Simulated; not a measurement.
# Bands of PRu

```yaml
crystal:
  lattice:
    - [0.00000, 2.43636, 2.43636]
    - [2.43636, 0.00000, 2.43636]
    - [2.43636, 2.43636, 0.00000]
  atoms:
    - { symbol: Ru, position: [0.00000, 0.00000, 0.00000] }
    - { symbol: P, position: [0.50000, 0.50000, 0.50000] }
```

Atom numbers follow the list: Ru1, P2.

The cell was built from the rocksalt type and relaxed in the same program, and has space group Fm-3m; it needn't be a known or the stable phase.

Spin polarisation is left out, and whether a magnetic state lies lower isn't shown here.

The calculation used an electronic-structure code, DFT, PBE, all-electron LAPW, Dirac equation with spin-orbit coupling.

Settings: a Γ-centred 15×15×15 k mesh, Fermi–Dirac smearing of 0.08 eV, basis error target 0.25 meV/atom, no spin polarisation.

Points in fractions of the reciprocal vectors of this cell: Γ (0, 0, 0), X (0.5, 0, 0.5), U (0.625, 0.25, 0.625), K (0.375, 0.375, 0.75), L (0.5, 0.5, 0.5), W (0.5, 0.25, 0.75). The path joins them by straight lines in the order Γ–X–U–K–Γ–L–W–X; legs that retrace an earlier one aren't tabulated. Energies are in eV from the Fermi level.

Q: List the levels at U between -8 and 6 eV.

A: -5.63 (×2), -5.39 (×2), -4.20 (×2), -1.81 (×2), -0.78 (×2), 0.05 (×2), 0.81 (×2), 1.54 (×2).

Q: List the levels at L between -8 and 6 eV.

A: -7.62 (×2), -5.21 (×2), -5.16 (×2), -0.98 (×2), -0.96 (×2), 0.19 (×2), 4.08 (×2), 5.87 (×2), 5.93 (×2).

Q: List the levels at Γ between -8 and 6 eV.

A: -2.94 (×4), -2.72 (×2), -2.59 (×4), 0.13 (×2), 0.29 (×4).

Q: What is the band gap?

A: none: bands cross the Fermi level, a metal.

Timing: the run behind this (2 atoms in its input) took 5.9 min of wall time on one thread of Intel Xeon Platinum 8488C (Sapphire Rapids). Launch command: `dft run input.yaml --threads 1 --pin off --max-ram 2048MiB --backend cpu --events-out ev --progress --plain --runs-dir out`. The host was shared, so the time is rough. The program was a development build.
